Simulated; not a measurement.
Below is a relaxed structure of Ga2As. The cell was found from a structure generator's guess, not taken from experiment.

Level of theory: DFT PBE, scalar-relativistic, plane waves, PAW. Cutoff 420 eV, Γ-centred mesh, Gaussian smearing, no spin polarisation.

```
Ga As
1.0
     3.15045   -2.56611    0.00000
     3.15045    2.56611    0.00000
    -2.48131    0.00000    7.61687
Ga As
4 2
Direct
  0.70927 0.70927 0.85558
  0.72133 0.72133 0.46395
  0.29073 0.29073 0.14442
  0.27867 0.27867 0.53605
  0.90299 0.90299 0.20266
  0.09701 0.09701 0.79734
```

The zero of energy is the elements' standard structures at the same level; no fitted shifts are applied.

**Question.** What space group does it have?

**Answer.** C2/m (No. 12). Conventional cell: a = 6.301 Å, b = 5.132 Å, c = 8.011 Å, β = 108.0°. Ga on its first site has 4 As at 2.63–2.67 Å; Ga on its second site has 2 Ga at 2.63 Å, 1 As at 2.68 Å, 1 As at 2.97 Å and 3 Ga at 3.02–3.16 Å; around As lie 5 Ga at 2.63–2.68 Å and 1 Ga at 2.97 Å.

**Question.** How far does it lie from the elements in energy?

**Answer.** −0.03 eV/atom. The formation energy is too near zero to say whether this cell lies below the elements.

**Question.** Is it a metal?

**Answer.** Yes, bands cross the Fermi level on the 10×10×6 mesh.

The last run used a 10×10×6 mesh (in the run's order of axes) for its 6-atom cell and Gaussian smearing of 0.10 eV. The k mesh leaves some 4 meV/atom of noise in the energy of each metallic cell. The reference form of As is held partly by dispersion forces, which this level lacks. This cell was reached by moving the atoms of another relaxed cell at random and relaxing again, last within the group found; it had no such test of its own.

Wall-clock times with 6 atoms in the input, where recorded: PBE single point, 1.9 s; PBE cell relaxation (2 runs), 7.8 s to 2.6 min each. They ran on one thread of AMD EPYC 9R45 (Zen 5). Launch command: `dft run input.yaml --threads 1 --pin off --max-ram 2560MiB --backend cpu --events-out ev --progress --plain --runs-dir out`. This isn't a like-for-like benchmark. The hosts were shared, so the times are rough. The program was a development build.
